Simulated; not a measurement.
**BiPt in the zincblende structure**

Method: r²SCAN, scalar-relativistic; no spin polarisation; PAW, 500 eV, 10×10×10 k-mesh, Gaussian smearing of 0.05 eV; PAW files: the program's generated set soft_2.

```xyz
2
Lattice="0.0000 3.0820 3.0820 3.0820 0.0000 3.0820 3.0820 3.0820 0.0000" Properties=species:S:1:pos:R:3 pbc="T T T"
Pt    0.0000    0.0000    0.0000
Bi    1.5410    1.5410    1.5410
```

This is a trial structure; measured cells of the compound in the Crystallography Open Database are in space group P63/mmc.

The run above is the reference. The same cell was run again with other input settings; several of them aren't fit for production, so the rows show the settings' effect and aren't properties of the material.

```tsv
keys changed	outcome	ΔE (meV/atom)	P (GPa)	gap on the mesh (eV)	cell moment (μB)	largest force component (eV/Å)	SCF iterations	rough core-seconds	new warnings
none (reference)	converged	0.0	0.1	metal	–	0.000	–	–	–
hamiltonian.pseudopotentials: {"kind": "nc"}; scf.occupations.width: 0.05 → null; scf.occupations.method: "gaussian" → "tetrahedron_uncorrected"; scf.convergence.dr2_threshold: 1e-11	converged	–	1.0	metal	–	0.000	12	40	band table not solved further; cutoff below recommended
hamiltonian.xc: "r2scan" → "revpbe"; hamiltonian.hubbard: {"sites": [{"species": "Pt", "l": "d", "u_eff": 5.0}], "double_counting": "amf"}; scf.n_extra_bands: 1	converged	–	4.1	metal	–	0.000	8	17	filled band counts differ across k points
kpoints.mp_grid.grid: [10, 10, 10] → [8, 8, 8]	converged	2.3	-0.1	metal	–	0.000	7	14	–
scf.occupations.method: "gaussian" → "methfessel_paxton"; scf.occupations.width: 0.05 → 0.01; scf.mixing.algorithm: "anderson"; scf.mixing.beta: 0.7; hamiltonian.hubbard: {"sites": [{"species": "Pt", "l": "d", "u_eff": 1.0}], "double_counting": "fll"}	converged	–	0.0	metal	–	0.000	11	30	filled band counts differ across k points
hamiltonian.pseudopotentials: {"kind": "paw", "source": "jth"}	converged	–	0.2	metal	–	0.000	8	23	cutoff below recommended; radial quadrature taken
```

ΔE is the energy with the smearing extrapolated to zero. It is left out where the change alters the Hamiltonian or the spin treatment. The varied runs start from atomic densities (corrected by the program's trained start where that serves), with the default search for lower states unless a row changes it.

Q: What happens with these changes: scf.occupations.width: 0.05 → null; scf.occupations.method: "gaussian" → "tetrahedron_uncorrected"?

A: outcome converged, ΔE (meV/atom) 33.2, P (GPa) 0.5, gap on the mesh (eV) metal, largest force component (eV/Å) 0.000, SCF iterations 7, rough core-seconds 22, new warnings band table not solved further.

Q: What happens with these changes: scf.occupations.width: 0.05 → null; scf.occupations.method: "gaussian" → "tetrahedron"?

A: outcome converged, ΔE (meV/atom) 0.9, P (GPa) 0.2, gap on the mesh (eV) metal, largest force component (eV/Å) 0.000, SCF iterations 7, rough core-seconds 21, new warnings band table not solved further; tetrahedron derivatives may miss energy slope.

Other pseudopotential files need their own cutoff; where it is too low, pressure and moments show the cutoff and not the files.

Of the reference: These numbers lack spin–orbit coupling.

Hardware for the timed runs behind this: 2 threads of Arm Neoverse N1. The hosts were shared, and the program was a development build.
